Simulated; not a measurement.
The computed numbers are results of r²SCAN, scalar-relativistic (no spin polarisation) in a plane-wave PAW code at 500 eV, Γ-centred 6×6×6 mesh, 0.05 eV Gaussian smearing; PAW files: the program's generated set soft_2.

A crystal of composition XF3, relaxed at this level of theory, gives this pattern between 10° and 80°.

Cu Kα1 powder pattern (kinematic, no thermal factors).
| 2θ (°) | relative intensity |
| --- | --- |
| 22.04 | 100 |
| 31.36 | 11 |
| 38.66 | 1 |
| 44.95 | 33 |
| 50.60 | 34 |
| 55.83 | 4 |
| 65.45 | 17 |
| 69.97 | 14 |
| 74.37 | 2 |

**Question.** Which lattice and cell does the pattern come from?

**Answer.** Cubic, space group Pm-3m (No. 221), a = 4.030 Å, b = 4.030 Å, c = 4.030 Å, α = 90.00°, β = 90.00°, γ = 90.00°. The line positions fix the lattice at most, not the space group, and lines under 1 % of the strongest aren't listed; this is the group of the computed cell.

The calculation on XF3, where X is one element, gave:

```yaml
Band_gap: 6.98 eV
Smallest_direct_gap: 7.50 eV
Bader_charges: X 2.29; F -0.76 e
Formation_energy_from_the_elements_0_K_uncorrected: -4.27 eV/atom
Bulk_modulus_Birch–Murnaghan: 98 GPa
Pressure_derivative_B0′: 4.3
Shear_modulus_Hill: 44 GPa
Young's_modulus: 114 GPa
Poisson's_ratio: 0.31
Elastically_stable: yes
```

Sites: X on 1a, F on 3d.

**Question.** Which element is X?
A. Sc
B. Ti
C. K
D. Ca

**Answer.** A. X is Sc, so the compound is ScF3.

The start was a prototype's sites filled with these elements; the Crystallography Open Database holds the compound in this structure. The ideal cubic cell shuts out tilts of the octahedra, which such structures often take.

Semilocal functionals underestimate band gaps, commonly by a third or more.

Wall time of the runs with 4 atoms in the input, where recorded: r2SCAN single point (6 runs), 0.54 to 5.8 s each; r2SCAN elastic-constant run, 5 s. They ran on 4 threads of AMD EPYC 9R45 (Zen 5). Launch command: `dft run input.yaml --threads 4 --pin off --max-ram 7168MiB --backend cpu --events-out ev --progress --plain --runs-dir out`. The times give a sense of scale, and aren't a controlled comparison. The hosts were shared with other jobs. The program was a development build.
